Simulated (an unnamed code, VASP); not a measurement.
# RbBr: VASP beside the unnamed code

```
CELL_PARAMETERS angstrom
0.00000 3.47435 3.47435
3.47435 0.00000 3.47435
3.47435 3.47435 0.00000
ATOMIC_POSITIONS crystal
Rb 0.00000 0.00000 0.00000
Br 0.50000 0.50000 0.50000
```

The cell was built by a generator and needn't be a form met in nature.

Alike in both runs: task single point; functional PBE; k mesh 6 × 6 × 6; occupations fermi-dirac, width 0.0119 eV; no spin polarisation.

|  | VASP | unnamed code |
| --- | --- | --- |
| version | VASP 6.6.1 | unnamed code |
| potentials or method | VASP PAW PBE potentials, release 64 (Rb_sv, Br) | PAW plane waves |
| plane-wave cutoff (eV) | 520 | 420 |
| valence electrons in the cell | 16 | 16 |

```csv
,VASP,unnamed code,unnamed code less VASP
gap on the k mesh at the Fermi level (eV),4.26,4.26,+0.002
pressure (GPa),0.4,0.4,-0.02
```

A hybrid or GW would open this gap; PBE tends to underestimate it.
